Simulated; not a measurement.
BeH$_{2}$ (R32) at 2 levels of theory

One geometry, relaxed with PBE; plane waves with PAW potentials, scalar-relativistic. No spin polarisation. Gaps are the least over mesh and band path; pressure is positive in compression.

```cif
data_structure
_symmetry_space_group_name_H-M 'R32:H'
_symmetry_Int_Tables_number 155
_cell_length_a 6.5937
_cell_length_b 6.5937
_cell_length_c 6.7113
_cell_angle_alpha 90.000
_cell_angle_beta 90.000
_cell_angle_gamma 120.000
_cell_volume 252.70
loop_
_atom_site_label
_atom_site_type_symbol
_atom_site_symmetry_multiplicity
_atom_site_Wyckoff_symbol
_atom_site_fract_x
_atom_site_fract_y
_atom_site_fract_z
_atom_site_occupancy
Be1 Be 9 e 0.21366 0.00000 0.50000 1
H1 H 9 d 0.36046 0.02713 0.33333 1
H2 H 9 e 0.21827 0.21827 0.50000 1
```

```json
{"level": "PBE", "cutoff (eV)": "420", "k mesh": "6×6×6", "gap (eV)": "4.96", "pressure (GPa)": "0.0"}
```

Question: What comes out on the same cell with r2SCAN?

Answer:
```
 level  cutoff (eV)  k mesh  gap (eV)  pressure (GPa)
r2SCAN          500   6×6×6      5.34            -0.7
```

It was reached by relaxing an invented guess, and it needn't be the stable form of this composition.

Wall time of the runs with 9 atoms in the input, where recorded: PBE cell relaxation, 13 s; PBE single point, 94 s; r2SCAN single point, 1.9 min. They ran on one thread of Arm Neoverse V2. This isn't a like-for-like benchmark. The hosts were shared, so the times are rough. The program was a development build.
